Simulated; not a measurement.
Theory: DFT PBE, scalar-relativistic, plane waves, PAW. Settings: cutoff 420 eV, Γ-centred meshes spaced at most about 0.3 Å⁻¹, and about 0.25 Å⁻¹ or finer for metals (2π included), Gaussian smearing. No spin polarisation.

Temperature and zero-point effects are left out.

Problem. Which of these relaxed structures of Nb2AlB5 is the lowest in energy?
1.

```xyz
8
Lattice="1.5414 0.8899 9.5455 -1.5414 0.8899 9.5455 0.0000 -1.7799 9.5455" Properties=species:S:1:pos:R:3 pbc="T T T"
Al    0.0000    0.0000    0.0000
Nb    0.0000    0.0000    3.4417
Nb    0.0000    0.0000   25.1948
B     0.0000    0.0000   20.7502
B     0.0000    0.0000   11.1549
B     0.0000    0.0000    7.8863
B     0.0000    0.0000   17.4816
B     0.0000    0.0000   14.3183
```

2.

```xyz
8
Lattice="3.1091 0.0000 0.0000 -1.5545 2.6925 0.0000 0.0000 0.0000 9.4603" Properties=species:S:1:pos:R:3 pbc="T T T"
Al    0.0000    0.0000    9.2816
Nb    0.0000    0.0000    6.5747
Nb    0.0000    0.0000    3.2463
B     0.0000    1.7950    1.4859
B     1.5545    0.8975    1.5210
B     0.0000    1.7950    4.8877
B     1.5545    0.8975    4.9227
B     0.0000    1.7950    7.9930
```

3.

```xyz
16
Lattice="1.6592 -14.9445 0.0000 1.6592 14.9445 0.0000 0.0000 0.0000 3.0848" Properties=species:S:1:pos:R:3 pbc="T T T"
Al    1.6592   -1.3057    2.3136
Al    1.6592    1.3057    0.7712
Nb    1.6592    3.9559    2.3136
Nb    1.6592   -3.9559    0.7712
Nb    1.6592    6.5335    0.7712
Nb    1.6592   -6.5335    2.3136
B     1.6592   14.5233    0.7712
B     1.6592   12.7948    0.7712
B     1.6592   11.9207    2.3136
B     1.6592   10.1014    2.3136
B     1.6592    9.1361    0.7712
B     1.6592  -11.9207    0.7712
B     1.6592  -10.1014    0.7712
B     1.6592  -14.5233    2.3136
B     1.6592  -12.7948    2.3136
B     1.6592   -9.1361    2.3136
```

Solution. 3. The next of these, cell 1, lies 85 meV/atom higher. Forms: cell 3 Cmcm; cell 1 R-3m; cell 2 P3m1. Counting B atoms around Al and Nb (those within 1.25 times the shortest such distance or 1.15 times the sum of covalent radii, 1.27 where that leaves under three; a plus sign parts nearer from farther groups; a slash parts the counts of unlike sites): cell 3 has Nb 6+1/12, Al 12; cell 1 has Nb 3+6, Al 12; cell 2 has Nb 9/12, Al 3+6. Cell 3 holds B–B chains (shortest 1.73 Å); cell 1 holds B–B nets (shortest 1.78 Å); cell 2 holds B–B nets (shortest 1.80 Å). All come from invented guesses.

Cells relaxed within their symmetry can be saddle points. Some structure types and database cells were kept out of the candidates from the start, so a known form may be missing.
